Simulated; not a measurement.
Energy ranking of CaAl₄O structures

Method: DFT PBE, scalar-relativistic, plane waves, PAW. Settings: cutoff 420 eV, Γ-centred meshes spaced at most about 0.3 Å⁻¹, and about 0.25 Å⁻¹ or finer for metals (2π included), Gaussian smearing. No spin polarisation.

Energies over the elements count from the elements' standard structures at the same level (O₂ as a molecule), with no fitted energy shifts.

These are static total energies at zero pressure. Larger cells and other orderings weren't all tried, so the list isn't exhaustive. A magnetic state wasn't ruled out in cells without spin, among them Pm, P-6m2, Cmmm, P4/mmm, F-43m and others.

Invented guesses were relaxed alike, and ends that match in structure were merged. ΔE counts from the first row. Coordination counts Al or Ca atoms around O (for each partner element, those within 1.25 times its shortest distance or 1.15 times the sum of covalent radii, where it is the nearest in units of that sum or under 1.3; the shortest distance is added where it exceeds 1.18 times the sum of covalent radii). The ends were matched against large subsets of the Crystallography Open Database and the Materials Project, so a missing match doesn't prove that a structure is unreported.

```csv
#,reached from,type and space group,atoms,Å³/atom,coordination,ΔE (meV/atom),gap on mesh (eV),in databases
1,"a relaxed cell, shaken at random and relaxed again",Pm (No. 6),12,19.6,O 4,0,0.00,no match
2,HoCo4Ni type (P-6m2),P-6m2 (No. 187),6,18.2,O 3 from 3.3 Å,589,0.00,no match
3,HoAlNi4 type (Cmmm),Cmmm (No. 65),6,17.9,O 8 from 2.5 Å,607,0.00,no match
4,Mg4SiGe type (P4/mmm),P4/mmm (No. 123),6,20.0,O 8 from 2.4 Å,659,0.00,no match
5,MgBe4Cu type (F-43m),F-43m (No. 216),6,19.2,O 4 from 3.3 Å,910,0.00,no match
6,random cell,Fd-3m (No. 227),12,30.1,O 4 from 2.4 Å,2106,0.00,no match
```

The lowest: Space group Pm (No. 6), monoclinic, a = 5.932 Å, b = 3.977 Å, c = 10.006 Å, β = 92.6°. Ca on its first site has 15 Al at 3.28–3.64 Å; Ca on its second site is surrounded by 4 O at 2.49 Å and 15 Al at 3.35–3.85 Å; Al on its first site has 6 Al at 2.61–2.67 Å and 3 Ca at 3.34–3.48 Å; Al on its second site has 6 Al at 2.65–2.71 Å and 3 Ca at 3.28–3.43 Å; around O on its first site lie 2 Al at 1.80–1.81 Å and 2 Ca at 2.49 Å; 7 more sites not described. Its energy over the elements is −0.80 eV/atom. A negative formation energy is needed for stability but isn't enough: competing phases decide. An observed structure of this formula, if there is one, may be missing.

```yaml
crystal:
  lattice:
    - [5.93173, 0.00000, 0.00000]
    - [0.00000, 3.97684, 0.00000]
    - [-0.45362, 0.00000, 9.99588]
  atoms:
    - { symbol: Ca, position: [0.51801, 0.50000, 0.49184] }
    - { symbol: Ca, position: [0.05067, 0.50000, 0.98427] }
    - { symbol: Al, position: [0.01330, 0.50000, 0.33026] }
    - { symbol: Al, position: [0.53062, 0.50000, 0.81947] }
    - { symbol: Al, position: [0.53474, 0.00000, 0.00320] }
    - { symbol: Al, position: [0.00544, 0.00000, 0.49867] }
    - { symbol: Al, position: [0.27868, 0.00000, 0.25463] }
    - { symbol: Al, position: [0.77190, 0.00000, 0.72611] }
    - { symbol: Al, position: [0.74609, 0.00000, 0.25212] }
    - { symbol: Al, position: [0.26773, 0.00000, 0.73122] }
    - { symbol: O, position: [0.25921, 0.00000, 0.07438] }
    - { symbol: O, position: [0.02360, 0.00000, 0.83383] }
```

The second: Space group P-6m2 (No. 187), hexagonal, a = 5.631 Å, c = 3.987 Å. Ca has 3 Al at 3.25 Å, 3 O at 3.25 Å and 12 Al at 3.45 Å; Al on a site of symmetry -6m2 has 6 Al at 2.63 Å, 3 Ca at 3.25 Å and 3 O at 3.25 Å; Al on a site of symmetry mm2 is surrounded by 2 O at 2.52 Å, 4 Al at 2.63–2.66 Å, 2 Al at 2.97 Å and 4 Ca at 3.45 Å; O is surrounded by 6 Al at 2.52 Å, 3 Ca at 3.25 Å and 3 Al at 3.25 Å. The shortest distance is 1.80 Å (Al–O) in the first and 2.52 Å (Al–O) in the second. Shaken at random and relaxed again, row 2 falls into row 1, 0.59 eV/atom lower, so it is a saddle point or a shallow minimum. Cells without such a test can be saddle points. Some types were kept out of the candidates beforehand, so the set may lack a known form.
